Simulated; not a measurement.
The elements of this relaxed trial crystal are hidden behind letters.

```
lattice vectors (Å)
  -1.7970    4.4401    3.0030
   1.7970   -4.4401    3.0030
   1.7970    4.4401   -3.0030
fractional positions
X 0.5614 0.7329 0.8285
X 0.9044 0.7329 0.1715
Z 0.6761 0.0157 0.6604
Z 0.3552 0.0157 0.3396
Z 0.0029 0.0029 0.0000
```

Method: DFT PBE, scalar-relativistic, plane waves, PAW. The final run on the 5-atom cell used 420 eV, a Γ-centred 10×10×10 mesh, 0.10 eV smearing and no spin polarisation.

| Item | Value |
| --- | --- |
| Space group | Imm2 (No. 44) |
| Conventional cell | a = 3.594 Å, b = 8.880 Å, c = 6.006 Å |
| Volume per atom | 19.17 Å³ |
| Density | 4.42 g/cm³ |
| Energy over the elements | −0.40 eV/atom |
| Gap on the 10×10×10 mesh of the 5-atom cell | 0 eV (a metal) |

Energies are uncorrected and count from the elements' standard states at the same level.

**Question.** X is an s-block element of period 2 and Z is a p-block element of period 4. Which elements are they?

**Answer.** X = Be, Z = Se, so the formula is Be2Se3. Density times volume gives a mean mass of 4.42 × 19.17/1.6605 = 51.0 u per atom, and this set has 51.0 u. Among the elements that the hints allow, noble gases aside, only these give it. Be has 4 Se at 2.22–2.26 Å; Se on a site of symmetry m is surrounded by 3 Be at 2.22–2.26 Å; around Se on a site of symmetry mm2 lie 2 Be at 2.22 Å.

A structure relaxed within its symmetry needn't be a true minimum. Another cell of the same search, in P1, lies 30 meV/atom lower, so this cell isn't the stable form at this level.

Run times: 3 of the runs behind this (PBE cell relaxation; inputs of 5 to 10 atoms) took 20 s to 13 min of wall time each, on one thread of Intel Xeon Platinum 8488C (Sapphire Rapids). Launch command: `dft run input.yaml --threads 1 --pin off --max-ram 2560MiB --backend cpu --events-out ev --progress --plain --runs-dir out`. The hosts were shared with other jobs. The program was a development build.
